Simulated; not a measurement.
O started in the widest void in rocksalt MgS, 65 atoms, charge 0

These are results of DFT, PBEsol, PAW, plane waves, not measurements.

Command:

```sh
dft run in.yaml --threads 8 --pin off --max-ram 118750MiB --runs-dir r --events-out ev --progress --plain --backend cuda --devices 0, --max-vram 170GiB
```

The input less its lattice and atoms:

```yaml
crystal:
  symmetry: { detect: false }
kpoints:
  mp_grid: { grid: [1, 1, 1], shift: [0.25, 0.25, 0.25] }
hamiltonian:
  xc: pbesol
scf:
  occupations: { method: fermi_dirac, width: 0.01 }
relax:
  f_tol: 0.03
  max_steps: 80
  escape_saddle: false
  adjacent_minimum: "off"
output:
  forces: true
  eigenvalues: true
  populations: true
```

Start:

```
S Mg O
1.0
    10.36396    0.00000    0.00000
     0.00000   10.36396    0.00000
     0.00000    0.00000   10.36396
S Mg O
32 32 1
Cartesian
  2.5929 0.0005 0.0219
  2.5807 10.3414 5.1995
  2.5715 5.2045 0.0005
  2.5973 5.1615 5.1462
  7.7770 10.3428 0.0041
  7.7590 10.3398 5.1673
  7.7463 5.1580 0.0258
  7.7532 5.1611 5.1839
  0.0023 2.6076 10.3639
  0.0001 2.5957 5.1934
  10.3629 7.7953 0.0158
  10.3483 7.7613 5.2025
  5.2055 2.6015 10.3622
  5.1907 2.5934 5.2207
  5.1467 7.7915 10.3630
  5.1055 7.7518 5.1409
  0.0086 0.0009 2.6076
  0.0164 10.3512 7.7775
  10.3543 5.1885 2.5698
  0.0071 5.1796 7.7733
  5.2158 10.3405 2.6058
  5.1552 10.3473 7.7555
  5.1968 5.1638 2.5780
  5.1622 5.1714 7.8138
  2.5915 2.5928 2.5831
  2.5909 2.6077 7.7528
  2.6249 7.7548 2.5477
  2.6163 7.7614 7.7539
  7.7756 2.5789 2.6062
  7.7615 2.5740 7.7793
  7.8021 7.8038 2.5965
  7.7784 7.7958 7.7592
  0.0051 0.0195 0.0017
  10.3368 0.0471 5.1545
  0.0170 5.1925 0.0095
  10.3369 5.1781 5.2015
  5.1572 0.0022 0.0187
  5.1913 10.3600 5.1763
  5.1834 5.1582 10.3350
  5.1820 5.1806 5.1959
  2.6151 2.5985 0.0205
  2.5831 2.5658 5.1891
  2.5917 7.7675 0.0031
  2.5852 7.7669 5.1854
  7.7916 2.5553 10.3349
  7.7748 2.6093 5.1556
  7.8019 7.7618 0.0090
  7.8121 7.7693 5.2094
  2.5654 0.0289 2.5962
  2.5856 0.0094 7.7413
  2.6074 5.2007 2.6215
  2.5551 5.2210 7.7696
  7.7761 0.0315 2.5967
  7.7947 0.0244 7.8215
  7.7714 5.1825 2.5536
  7.7885 5.1615 7.7482
  10.3538 2.5686 2.6013
  10.3541 2.5755 7.7864
  10.3622 7.7675 2.6208
  0.0029 7.7854 7.7648
  5.1632 2.5610 2.6053
  5.1510 2.5860 7.7852
  5.1473 7.7873 2.6231
  5.1461 7.7845 7.7667
  3.8948 3.8382 3.8932
```

Steps:

```csv
step,energy less the first (eV),largest force component (eV/Å)
start,0.000,1.584
1,-1.434,2.189
2,-2.557,2.366
3,-3.344,2.120
4,-4.025,1.308
5,-4.464,1.264
6,-4.851,0.315
7,-5.071,0.343
8,-5.089,0.080
9,-5.093,0.029
```

A structure on the way, about -2.56 eV from the start:

```xyz
65
Lattice="10.3640 0.0000 0.0000 0.0000 10.3640 0.0000 0.0000 0.0000 10.3640" Properties=species:S:1:pos:R:3 pbc="T T T"
S     2.5769   10.3370   10.3347
S     2.5920    0.0347    5.1597
S     2.6106    5.1529    0.0523
S     2.4386    5.3269    5.3192
S     7.7589    0.0175   10.3554
S     7.7728    0.0066    5.1890
S     7.8113    5.2003   10.3279
S     7.7450    5.1843    5.1699
S    10.3186    2.5695   10.3311
S     0.0248    2.6002    5.1707
S     0.0071    7.7604   10.3508
S    10.3635    7.7909    5.1771
S     5.1562    2.5844    0.0308
S     5.3218    2.4658    5.3280
S     5.1988    7.7947   10.3555
S     5.1857    7.7433    5.1813
S    10.3342   10.3404    2.5854
S    10.3637    0.0054    7.7585
S     0.0390    5.1621    2.6140
S    10.3455    5.1876    7.7975
S     5.1530    0.0443    2.6039
S     5.1751    0.0038    7.7688
S     5.3329    5.3384    2.4164
S     5.1792    5.1847    7.7380
S     2.4294    2.4485    2.4372
S     2.5914    2.5958    7.7502
S     2.5784    7.7382    2.6210
S     2.5774    7.7767    7.8072
S     7.7375    2.5853    2.5938
S     7.7714    2.5833    7.7635
S     7.7746    7.7841    2.5902
S     7.7532    7.7717    7.7617
Mg   10.3563   10.3488   10.3503
Mg   10.3565    0.0257    5.1596
Mg    0.0370    5.1616    0.0319
Mg   10.3101    5.2022    5.2116
Mg    5.1543   10.3567    0.0092
Mg    5.1955   10.2939    5.1886
Mg    5.2225    5.1912   10.2921
Mg    5.1481    5.1654    5.1362
Mg    2.5516    2.5584   10.3197
Mg    2.6110    2.6238    5.1597
Mg    2.6137    7.7394    0.0441
Mg    2.6030    7.8316    5.2228
Mg    7.7473    2.6061   10.3502
Mg    7.8439    2.6052    5.1645
Mg    7.7878    7.7856    0.0015
Mg    7.7950    7.7850    5.1835
Mg    2.5406   10.3104    2.5529
Mg    2.5870    0.0100    7.7389
Mg    2.6801    5.1275    2.6988
Mg    2.5635    5.2024    7.8479
Mg    7.7378    0.0050    2.5932
Mg    7.7736    0.0014    7.7855
Mg    7.8355    5.1982    2.5335
Mg    7.7683    5.1803    7.7503
Mg   10.3035    2.5641    2.5594
Mg    0.0041    2.5937    7.7638
Mg   10.3446    7.7453    2.5873
Mg   10.3438    7.7856    7.7608
Mg    5.1207    2.6411    2.6215
Mg    5.1684    2.5934    7.8555
Mg    5.1638    7.8320    2.6003
Mg    5.1563    7.7829    7.7853
O     4.0306    3.7290    4.0861
```

End:

```xyz
65
Lattice="10.3640 0.0000 0.0000 0.0000 10.3640 0.0000 0.0000 0.0000 10.3640" Properties=species:S:1:pos:R:3 pbc="T T T"
S     2.5776    0.0299   10.3401
S     2.6093    0.0637    5.1581
S     2.5582    5.2105   10.3130
S     2.4946    5.2740    5.1367
S     7.7632    0.0075    0.0146
S     7.8159   10.3152    5.1963
S     7.7417    5.1900   10.3418
S     7.7036    5.1559    5.1574
S    10.3490    2.6095   10.3530
S     0.0501    2.6071    5.1680
S    10.3436    7.7895   10.3479
S    10.3443    7.7874    5.1639
S     5.1639    2.6071    0.0541
S     5.5572    2.2029    5.5594
S     5.1596    7.7871   10.3486
S     5.1613    7.7190    5.1656
S    10.3359    0.0298    2.5818
S     0.0103    0.0076    7.7674
S    10.3088    5.2105    2.5623
S    10.3376    5.1900    7.7460
S     5.1538    0.0635    2.6135
S     5.1918   10.3150    7.8203
S     5.1325    5.2733    2.4996
S     5.1530    5.1556    7.7073
S     2.4962    2.6297    2.5005
S     2.6111    2.6174    7.7025
S     2.5562    7.8228    2.5603
S     2.5779    7.7961    7.7445
S     7.6989    2.6174    2.6151
S     7.8212    2.5790    7.8253
S     7.7403    7.7960    2.5822
S     7.7626    7.7590    7.7669
Mg   10.3515    0.0168   10.3559
Mg    0.0112   10.3607    5.1762
Mg   10.3298    5.1997   10.3339
Mg   10.3151    5.2116    5.1548
Mg    5.1722   10.3606    0.0157
Mg    5.1749   10.1786    5.1790
Mg    5.1505    5.2112   10.3196
Mg    5.0772    5.1630    5.0815
Mg    2.5589    2.6194   10.3198
Mg    2.6151    2.6965    5.0771
Mg    2.5678    7.8038   10.3324
Mg    2.5550    7.8172    5.1529
Mg    7.7756    2.5971    0.0178
Mg    7.9507    2.5879    5.1880
Mg    7.7539    7.7821   10.3555
Mg    7.7726    7.7566    5.1766
Mg    2.5578    0.0460    2.5621
Mg    2.6032    0.0215    7.7515
Mg    2.5342    5.2316    2.5383
Mg    2.5583    5.2103    7.7250
Mg    7.7473    0.0216    2.6074
Mg    7.7757   10.3595    7.7802
Mg    7.7208    5.2100    2.5628
Mg    7.7488    5.1652    7.7529
Mg   10.3156    2.6192    2.5628
Mg    0.0136    2.5972    7.7799
Mg   10.3282    7.8039    2.5721
Mg   10.3512    7.7820    7.7582
Mg    5.0726    2.6965    2.6204
Mg    5.1841    2.5874    7.9539
Mg    5.1487    7.8168    2.5593
Mg    5.1723    7.7563    7.7771
O     4.5925    3.1958    4.6007
```

The run converged.

Time: 7 s of wall time on one NVIDIA GB200 with 8 processor threads, on a host shared with other runs; peak host memory 1.9 GiB.

How much energy did the relaxation gain, and which atom moved most?

5.09 eV in 9 steps, from a start with small random displacements (neighbours that lie too close to an added atom are first pushed off); atom 65 (O) moved 1.18 Å, the median atom 0.06 Å (drift of the whole cell removed).

The one k point has no symmetry partners, which can distort the end along one axis.
